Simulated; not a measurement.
Level of theory: DFT PBE, scalar-relativistic, plane waves, PAW, and for the lanthanide a 4f-in-core norm-conserving potential. All cells share a 690 eV cutoff and Γ-centred k meshes spaced at most about 0.3 Å⁻¹ (about 0.25 or finer for metals, 2π included). No spin polarisation.

These are static total energies at zero pressure.

Two relaxed structures of LiSm:

A.

```yaml
crystal:
  lattice:
    - [3.77333, 0.00000, 0.00000]
    - [0.00000, 3.77333, 0.00000]
    - [0.00000, 0.00000, 3.77333]
  atoms:
    - { symbol: Li, position: [0.00000, 0.00000, 0.00000] }
    - { symbol: Sm, position: [0.50000, 0.50000, 0.50000] }
```

B.

```yaml
crystal:
  lattice:
    - [3.41942, 0.00000, 0.00000]
    - [-1.70971, 2.96131, 0.00000]
    - [0.00000, 0.00000, 5.55053]
  atoms:
    - { symbol: Li, position: [0.00000, 0.00000, 0.50000] }
    - { symbol: Sm, position: [0.66667, 0.33333, 0.00000] }
```

Problem. Which is lower in energy, and by how much?

Solution. A is lower, by 14 meV/atom. A has the caesium chloride type, space group Pm-3m (No. 221), 26.9 Å³/atom and no gap on its mesh; B has Li and Sm ordered on hcp sites, space group P-6m2 (No. 187), 28.1 Å³/atom and no gap. Counting all near atoms (those within 1.25 times the shortest distance at each site; a plus sign parts nearer from farther groups), A has Li 8+6, Sm 8+6 and B has Li 12, Sm 12. The denser one is the lower, and pressure would at first widen the difference. Even the lower one lies +0.15 eV/atom against the reference forms of the elements (uncorrected), so neither is stable at this level. In A, Li has 8 Sm at 3.27 Å and 6 Li at 3.77 Å; Sm has 8 Li at 3.27 Å and 6 Sm at 3.77 Å. In B, Li has 6 Sm at 3.41 Å and 6 Li at 3.42 Å; Sm has 6 Li at 3.41 Å and 6 Sm at 3.42 Å. Both come from invented guesses. The lowest form computed isn't among them: it has space group P4/nmm (No. 129), 26.8 Å³/atom and lies 97 meV/atom below the best shown.

For metals, differences of a few meV/atom aren't resolved. Cells relaxed within their symmetry can be saddle points. Some candidate types were left out of the draw beforehand, so a known form may be missing.

The lanthanide is trivalent by construction, without f bands, f moments or other valences.
